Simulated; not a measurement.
Two runs on LuBi

The structure comes from a relaxation in the same program, started in the rocksalt type. Whether it is a known phase or the ground state wasn't checked. The listed cell was then made from it by scaling, straining or moving an atom.

First run: DFT, PBE, PAW with the program's default frozen-core files, scalar-relativistic.

Command: `dft run input.yaml --threads 1 --pin off --max-ram 2048MiB --backend cpu --events-out ev --progress --plain --runs-dir out` The run took 8.6 s on 1 thread of Intel(R) Xeon(R) Platinum 8259CL CPU @ 2.50GHz (Skylake/Cascade Lake), on a shared host.

```yaml
crystal:
  lattice:
    - [0.0, 3.1788102856, 3.1788102856]
    - [3.1788102856, 0.0, 3.1788102856]
    - [3.1788102856, 3.1788102856, 0.0]
  atoms:
    - { symbol: Lu, position: [0.0, 0.0, 0.0] }
    - { symbol: Bi, position: [0.5, 0.5, 0.5] }
kpoints:
  mp_grid: { grid: [10, 10, 10] }
scf:
  occupations: { method: fermi_dirac, width: 0.08 }
hamiltonian:
  xc: pbe
  pseudopotentials: { kind: paw }
output:
  forces: true
  stress: true
  eigenvalues: true
  efg: { contact_densities: true }
```

Result: converged; pressure -2.84 GPa; no gap on the k mesh; 6 SCF iterations.

Spin–orbit coupling is left out, though it moves levels of the heavy atoms by tenths of an eV or more.

The input is then changed:

```diff
@@ -12,5 +12,5 @@
   occupations: { method: fermi_dirac, width: 0.08 }
 hamiltonian:
-  xc: pbe
+  xc: r2scan
   pseudopotentials: { kind: paw }
 output:
```

(1) What does the second run give?

## Answers

(1) It converged; pressure -3.89 GPa; no gap on the k mesh; 7 SCF iterations.
